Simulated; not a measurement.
Level of theory: DFT PBE, scalar-relativistic, plane waves, PAW. Settings: cutoff 420 eV, Γ-centred meshes spaced at most about 0.3 Å⁻¹, and about 0.25 Å⁻¹ or finer for metals (2π included), Gaussian smearing. No spin polarisation.

All energies are static (0 K, no zero-point motion).

Question: Order these relaxed structures of Ti₃Ge₄ by energy, lowest first, with the energy over the lowest of them.
A.

```
Ti Ge
1.0
    -1.77882    1.83875    9.22115
     1.77882   -1.83875    9.22115
     1.77882    1.83875   -9.22115
Ti Ge
3 4
Direct
  0.18110 0.18110 0.00000
  0.81890 0.81890 0.00000
  0.00000 0.50000 0.50000
  0.56797 0.06797 0.50000
  0.43203 0.93203 0.50000
  0.32413 0.32413 0.00000
  0.67587 0.67587 0.00000
```

B.

```
Ti Ge
1.0
    -3.89227    3.89227    3.89227
     3.89227   -3.89227    3.89227
     3.89227    3.89227   -3.89227
Ti Ge
6 8
Direct
  0.12500 0.75000 0.87500
  0.75000 0.87500 0.12500
  0.62500 0.37500 0.25000
  0.87500 0.12500 0.75000
  0.37500 0.25000 0.62500
  0.25000 0.62500 0.37500
  0.50000 0.00000 0.84249
  0.65751 0.65751 0.65751
  0.34249 0.50000 0.00000
  0.00000 0.34249 0.50000
  0.84249 0.50000 0.00000
  0.00000 0.84249 0.50000
  0.50000 0.00000 0.34249
  0.15751 0.15751 0.15751
```

C.

```
Ti Ge
1.0
     5.36738    0.00000    0.00000
    -2.68369    4.64829    0.00000
     0.00000    0.00000    4.72910
Ti Ge
3 4
Direct
  0.50000 0.00000 0.00000
  0.00000 0.50000 0.00000
  0.50000 0.50000 0.00000
  0.00000 0.00000 0.24768
  0.00000 0.00000 0.75231
  0.33333 0.66667 0.50000
  0.66667 0.33333 0.50000
```

Answer: B (0 meV/atom), A (10 meV/atom), C (38 meV/atom). Forms: B I-43d; A Immm; C P6/mmm. Counting Ge atoms around Ti (those within 1.25 times the shortest such distance or 1.15 times the sum of covalent radii, 1.27 where that leaves under three; a slash parts the counts of unlike sites): B has Ti 8; A has Ti 7/8; C has Ti 8. A holds Ge–Ge pairs (shortest 2.51 Å); C holds Ge–Ge chains (shortest 2.34 Å) (bonds between like non-metal atoms; other contacts aren't counted). All come from invented guesses. The lowest form computed isn't among them: it has space group I4/mmm (No. 139), 16.3 Å³/atom and lies 34 meV/atom below the best shown.

For metals, differences of a few meV/atom aren't resolved. Cells relaxed within their symmetry can be saddle points. Some types were kept out of the candidates beforehand, so the set may lack a known form.
